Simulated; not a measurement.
**Mo2C: further runs on a relaxed guess**

Aim: for this structure of Mo2C, see whether it has a gap, which orbitals make up the states near it and how charge is shared.

Method: DFT PBE, scalar-relativistic, plane waves, PAW.

## 1. The starting structure

It takes space group Fd-3m (No. 227, cubic). Conventional cell: a = 7.104 Å, b = 7.104 Å, c = 7.104 Å, α = 90.00°, β = 90.00°, γ = 90.00°. Around Mo (site symmetry -3m) lie 6 Mo at 2.51 Å and 6 C at 2.95 Å. C (site symmetry -43m) has 12 Mo at 2.95 Å as nearest neighbours.

Coordinates:

```
Mo C
1.0
     0.00000    3.55224    3.55224
     3.55224    0.00000    3.55224
     3.55224    3.55224    0.00000
Mo C
4 2
Direct
  0.12500 0.12500 0.12500
  0.62500 0.12500 0.12500
  0.12500 0.62500 0.12500
  0.12500 0.12500 0.62500
  0.50000 0.50000 0.50000
  0.75000 0.75000 0.75000
```

The cell was relaxed beforehand at this level, from a database cell with other species swapped in; it needn't be the stable form of this composition. At a tolerance of 0.05 Å it has space group Fd-3m (No. 227); it has 14.94 Å³/atom, an uncorrected energy of +2.32 eV/atom over the elements.

## 2. Static run: bands, density of states and charges

The input, input.yaml:

```yaml
crystal:
  lattice:
    - [0.0, 3.5522408329, 3.5522408329]
    - [3.5522408329, 0.0, 3.5522408329]
    - [3.5522408329, 3.5522408329, 0.0]
  atoms:
    - { symbol: Mo, position: [0.125, 0.125, 0.125] }
    - { symbol: Mo, position: [0.625, 0.125, 0.125] }
    - { symbol: Mo, position: [0.125, 0.625, 0.125] }
    - { symbol: Mo, position: [0.125, 0.125, 0.625] }
    - { symbol: C, position: [0.5, 0.5, 0.5] }
    - { symbol: C, position: [0.75, 0.75, 0.75] }
basis:
  ecutwfc: 420
kpoints:
  mp_grid: { grid: [10, 10, 10] }
  band_path:
    path:
      - [[0.0, 0.0, 0.0], [0.5, 0.0, 0.5], [0.625, 0.25, 0.625]]
      - [[0.375, 0.375, 0.75], [0.0, 0.0, 0.0], [0.5, 0.5, 0.5], [0.5, 0.25, 0.75], [0.5, 0.0, 0.5]]
    npoints: 14
hamiltonian:
  xc: pbe
scf:
  occupations: { method: gaussian, width: 0.1 }
  n_extra_bands: 15
output:
  forces: true
  stress: true
  eigenvalues: true
  populations: true
  dos: { projected: true, de: 0.02, nscf_kmesh: { grid: [12, 12, 12] } }
  bader: true
  write_density: true
  write_potential: true
  elf: true
  volumetric_format: npy
```

Run with:

```console
dft run input.yaml --threads 1 --pin off --max-ram 2560MiB --backend cpu --events-out ev --progress --plain --runs-dir out
```

Before running it: what results should come out? Wanted: gap; states at the Fermi level; Bader charges.

As calculated:

| quantity | value |
| --- | --- |
| gap | none (metal) |
| states at the Fermi level | 4.80 per eV per cell |
| Bader charges | Mo +0.37, C -0.74 e |

Bands cross the Fermi level: a metal at this level of theory. Of the projected weight within 0.25 eV of the Fermi level, the largest part is Mo 4d (79 %). Bader charges reach 0.7 e, so charge transfer in this metal is moderate.

Wall times with 6 atoms in the input, where recorded: PBE cell relaxation, 25 s; PBE single point, 35 s. They ran on one thread of Intel Xeon 6975P-C (Granite Rapids). This isn't a like-for-like benchmark. The hosts were shared, so the times are rough. The program was a development build.
